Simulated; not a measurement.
# Si4F polymorphs, one row open

These are results of DFT PBE, scalar-relativistic, plane waves, PAW, not measurements. Settings: cutoff 420 eV, Γ-centred meshes spaced at most about 0.3 Å⁻¹, and about 0.25 Å⁻¹ or finer for metals (2π included), Gaussian smearing. No spin polarisation.

These are static total energies at zero pressure. Rows are sorted by volume; energies count from the lowest form computed. Coordination counts Si atoms around F (those within 1.25 times the shortest such distance or 1.15 times the sum of covalent radii; a plus sign parts nearer from farther groups; the shortest distance is added where it is long for a bond). The table shows 6 of 8 forms computed.

```csv
row,form,source,atoms,coordination,V (Å³/atom),gap on mesh (eV),ΔE (meV/atom)
1,I4/mmm,invented,5,F 16+2 from 3.1 Å,16.6,0,117
2,Im-3m,invented,5,F 8 from 2.4 Å,16.6,0,737
3,P6/mmm,invented,5,F 2,17.3,0,?
4,P6/mmm,invented,5,F 2,18.7,0,880
5,I4/mmm,invented,5,F 8 from 2.6 Å,19.1,0,580
6,Pm,invented,10,F 1,24.0,0,0
```

The cell of row 3:

```yaml
crystal:
  lattice:
    - [5.07169, 0.00000, 0.00000]
    - [-2.53584, 4.39221, 0.00000]
    - [0.00000, 0.00000, 3.88487]
  atoms:
    - { symbol: Si, position: [0.50000, 0.00000, 0.00000] }
    - { symbol: Si, position: [0.00000, 0.50000, 0.00000] }
    - { symbol: Si, position: [0.50000, 0.50000, 0.00000] }
    - { symbol: Si, position: [0.00000, 0.00000, 0.00000] }
    - { symbol: F, position: [0.00000, 0.00000, 0.50000] }
```

Problem. How far above the lowest form does the open row lie?

Solution. 0.40 eV/atom, which puts it above row 1 and below row 5. Counting Si atoms around F, row 3 has F 2 and the lowest form (row 6) has F 1. Row 3 and the lowest form (row 6) both hold Si–Si nets. Shaken at random and relaxed again, this cell falls into a cell with space group Pm (No. 6), 0.40 eV/atom lower and the lowest form computed, so it is a saddle point or a shallow minimum.

An observed structure of this formula, if there is one, may be missing.

Weakly bound directions are ill-defined at this level, which has no dispersion term (Pm, P6/mmm at 18.7 Å³/atom), and this can change margins and order among such cells. Cells without such a test can be saddle points. Some candidate types were left out of the draw beforehand, so a known form may be missing.

The open row lies high probably because its geometry suits neither element. Silicon forms flat triangular sheets, with too many neighbours for localised two-electron bonds, and fluorine sits midway between silicon atoms of successive sheets, in a linear bridge much longer than a normal Si–F bond. Relaxation to Pm leaves each fluorine on one silicon, the usual terminal arrangement, and probably also lets the sheets pucker towards directional bonding.

Fluorine coordination alone doesn't order the energies, however. Row 1 has no fluorine within bonding distance of silicon, yet lies only 117 meV/atom above Pm. This suggests that the silicon framework weighs heavily too, and that the net in Pm is itself far from ideal. Its zero gap on the mesh points the same way, since two formula units supply an even number of electrons and would allow a fully paired, saturated network. Pm's place at the bottom of the table doesn't show stability against separation into elemental silicon and silicon tetrafluoride, a strongly favoured competitor.
